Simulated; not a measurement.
**ThP (rocksalt): other levels of theory at one geometry**

The task here is to estimate one member of a computed series from the others.

Program: an electronic-structure code. Level of theory: DFT at several levels, plane waves, PAW. These are calculated values, not measurements.

### The system as given

The structure is cubic, space group Fm-3m (No. 225). The conventional cell has a = 5.857 Å, b = 5.857 Å, c = 5.857 Å, α = 90.00°, β = 90.00°, γ = 90.00°. Th (site symmetry m-3m) has 6 P at 2.93 Å as nearest neighbours. P (site symmetry m-3m) has 6 Th at 2.93 Å as nearest neighbours.

Coordinates:

```cif
data_structure
_symmetry_space_group_name_H-M 'P 1'
_symmetry_Int_Tables_number 1
_cell_length_a 4.1415
_cell_length_b 4.1415
_cell_length_c 4.1415
_cell_angle_alpha 60.000
_cell_angle_beta 60.000
_cell_angle_gamma 60.000
_cell_volume 50.23
loop_
_atom_site_label
_atom_site_type_symbol
_atom_site_fract_x
_atom_site_fract_y
_atom_site_fract_z
_atom_site_occupancy
Th1 Th 0.50000 0.50000 0.50000 1
P1 P 0.00000 0.00000 0.00000 1
```

This cell comes from an earlier session at PBE: 25.115 Å³/atom at 0.00 GPa, on a 10×10×10 mesh, metallic.

Levels to run: PBE+SOC; r²SCAN; PBEsol; LDA; HSE06. Hardware: 2 threads of an Arm CPU, shared host.

The first run:

input.yaml

```yaml
crystal:
  lattice:
    - [0.0, 2.9284823024, 2.9284823024]
    - [2.9284823024, 0.0, 2.9284823024]
    - [2.9284823024, 2.9284823024, 0.0]
  atoms:
    - { symbol: Th, position: [0.5, 0.5, 0.5] }
    - { symbol: P, position: [0.0, 0.0, 0.0] }
basis:
  ecutwfc: 420
  ecutrho_ratio: 4
kpoints:
  mp_grid: { grid: [10, 10, 10] }
hamiltonian:
  xc: pbe
scf:
  occupations: { method: gaussian, width: 0.05 }
output:
  forces: true
  stress: true
  eigenvalues: true
  populations: true
  hubbard: { sites: [{ species: Th, l: f }] }
  dos: { projected: true, de: 0.02 }
magnetization:
  noncollinear: true
  spin_orbit: true
```

Steps of the session up to this table: PBE+SOC; r²SCAN; PBEsol; LDA; HSE06.

One of the session's tables, all rows but one given; the rest of the session is left out.

```
  level  pressure (GPa)
    PBE             0.0
    LDA            -4.8
 PBEsol            -3.3
PBE+SOC            -0.3
 r²SCAN               ?
  HSE06            -1.2
```

Estimate the missing values for r²SCAN.

As computed: pressure (GPa): 0.7. In the column «pressure (GPa)» it is the highest.

The pressure runs from -4.8 GPa (LDA) to 0.7 GPa (r²SCAN); a negative pressure means that level wants a smaller cell, a positive one a larger cell. Total energies of different levels have different zeros and can't be compared.

Limits of these values: Warnings in the runs' records: stress exchange threshold loose, filled band counts differ across k points, stress scf threshold loose.

Wall times with 2 atoms in the input: PBEsol single point, 2.7 s; LDA single point, 2.7 s; r2SCAN single point, 6.5 s; PBE single point, 11 s; PBE single point with spin-orbit coupling, 15 s; HSE06 single point, 61 s. They ran on 2 threads (processor not recorded). The times give a sense of scale, and aren't a controlled comparison. The program was a development build.
